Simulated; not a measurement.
# Computed Hubbard U of LaMg under several protocols (linear response)

```xyz
2
Lattice="3.9650 0.0000 0.0000 0.0000 3.9650 0.0000 0.0000 0.0000 3.9650" Properties=species:S:1:pos:R:3 pbc="T T T"
La    0.0000    0.0000    0.0000
Mg    1.9825    1.9825    1.9825
```

Plane waves and PAW, scalar-relativistic (no spin–orbit coupling), 6×6×6 k-mesh, space group Pm-3m; spin: none. U acts on the La 4f shell and is computed by perturbation theory on the q mesh given, once or until it repeats.

**Question.** What U results, and how much does the protocol matter?

**Answer.** 
| functional | mode | start | q mesh | projectors | cutoff (eV) | U (eV) | occupation in the last response cycle | gap with U |
| --- | --- | --- | --- | --- | --- | --- | --- | --- |
| PBE | one shot | U = 0 | 2×2×2 | all electron orthogonalised atomic | 420 | La 4f: 2.85 | 0.12 | zero (metallic on this mesh) |
| PBE | self-consistent | U = 0 | 2×2×2 | all electron orthogonalised atomic | 420 | La 4f: 2.10 | 0.06 | zero (metallic on this mesh) |
| r2SCAN | self-consistent | U = 0 | 2×2×2 | all electron orthogonalised atomic | 500 | La 4f: 1.85 | 0.06 | zero (metallic on this mesh) |
| PBE | one shot | U = 0 | 2×2×2 | all electron atomic | 420 | La 4f: 2.15 | 0.16 | zero (metallic on this mesh) |

U is the difference of the inverse responses of the shell's occupation to a shift of its level, χ0⁻¹ − χ⁻¹. For the run that gives 2.15 eV: 1/(-0.148) − 1/(-0.1123) = -6.76 + 8.90 = 2.14 eV (rounding, and the run's inverting the responses of all sites together, shift the last digit). χ0 is the response at fixed potentials; the self-consistent χ is smaller in size, because the electrons' repulsion opposes the change. With all else alike, changing the projectors from all electron orthogonalised atomic to all electron atomic moves U by -0.70 eV; changing the mode from one shot to self-consistent moves U by -0.75 eV. The values for La 4f spread over 1.0 eV, so a U holds for its own projectors and protocol alone. Of 5 runs of this kind 1 is left out: 1 repeats the settings of a row above.

Caveats: a nearly full, half-full or empty shell responds weakly, so its U is sensitive; a shell that carries U holds about half an electron or less, so its U is sensitive to the projectors and mainly moves empty levels; filled bands differ between k-points; the q mesh wasn't varied.

Cost: 4 timed runs behind this (inputs of 2 atoms) needed 8.8 s to 1.8 min of wall time each, on 4 threads of Arm Neoverse V1. Launch command: `dft run input.yaml --threads 4 --pin off --max-ram 6144MiB --backend cpu --events-out ev --progress --plain --runs-dir out`. The hosts were shared, and the program was a development build.
